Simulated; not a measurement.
Theory: DFT PBE, scalar-relativistic, plane waves, PAW. Settings: cutoff 420 eV, Γ-centred meshes spaced at most about 0.3 Å⁻¹ (2π included), Gaussian smearing. No spin polarisation.

These are static total energies at zero pressure.

Two relaxed structures of ZnCd₂Se₃:

A.

```
CELL_PARAMETERS angstrom
4.26192 0.00000 0.00000
-2.13096 3.69093 0.00000
0.00000 0.00000 21.08848
ATOMIC_POSITIONS crystal
Zn 0.00000 0.00000 0.50479
Zn 0.00000 0.00000 0.83122
Cd 0.66667 0.33333 0.99570
Cd 0.66667 0.33333 0.34305
Cd 0.66667 0.33333 0.66946
Cd 0.00000 0.00000 0.16928
Se 0.66667 0.33333 0.12233
Se 0.66667 0.33333 0.47012
Se 0.66667 0.33333 0.79654
Se 0.00000 0.00000 0.29590
Se 0.00000 0.00000 0.62258
Se 0.00000 0.00000 0.94902
```

B.

```
CELL_PARAMETERS angstrom
4.26171 0.00000 0.00000
-2.13086 3.69075 0.00000
0.00000 0.00000 21.09965
ATOMIC_POSITIONS crystal
Zn 0.00000 0.00000 0.99282
Zn 0.66667 0.33333 0.84009
Cd 0.00000 0.00000 0.33088
Cd 0.00000 0.00000 0.67806
Cd 0.66667 0.33333 0.15734
Cd 0.66667 0.33333 0.50434
Se 0.00000 0.00000 0.11065
Se 0.00000 0.00000 0.45751
Se 0.00000 0.00000 0.80510
Se 0.66667 0.33333 0.28401
Se 0.66667 0.33333 0.63095
Se 0.66667 0.33333 0.95825
```

Problem. Which placement of the atoms is lower in energy, and by how much?

Solution. They are level within the accuracy (under 1 meV/atom apart). The two share one framework of sites and differ in which element sits where. A has Zn and Cd ordered on wurtzite sites, space group P3m1 (No. 156), 27.6 Å³/atom and a gap of 0.57 eV on its mesh; B has Zn and Cd ordered on wurtzite sites, space group P3m1 (No. 156), 27.7 Å³/atom and a gap of 0.58 eV. Counting Se atoms around Cd and Zn (those within 1.25 times the shortest such distance or 1.15 times the sum of covalent radii, 1.27 where that leaves under three), A and B both have Zn 4, Cd 4. In A, around Zn on its first site lie 4 Se at 2.48–2.57 Å; Cd on its first site is surrounded by 4 Se at 2.65–2.67 Å; Se on its first site is surrounded by 4 Cd at 2.65–2.67 Å; 9 more sites not described. In B, Zn on its first site has 4 Se at 2.49–2.57 Å; Cd on its first site has 4 Se at 2.65–2.67 Å; Se on its first site has 1 Zn at 2.49 Å and 3 Cd at 2.65 Å; 9 more sites not described. Both come from invented guesses. Shaken at random and relaxed again, A came back. Shaken at random and relaxed again, B came back. The lowest form computed isn't among them: it has Zn and Cd ordered on zinc blende sites, space group I-4m2 (No. 119), 27.6 Å³/atom and lies 12 meV/atom below the best shown.

Kohn–Sham gaps at this level usually fall short of measured ones.
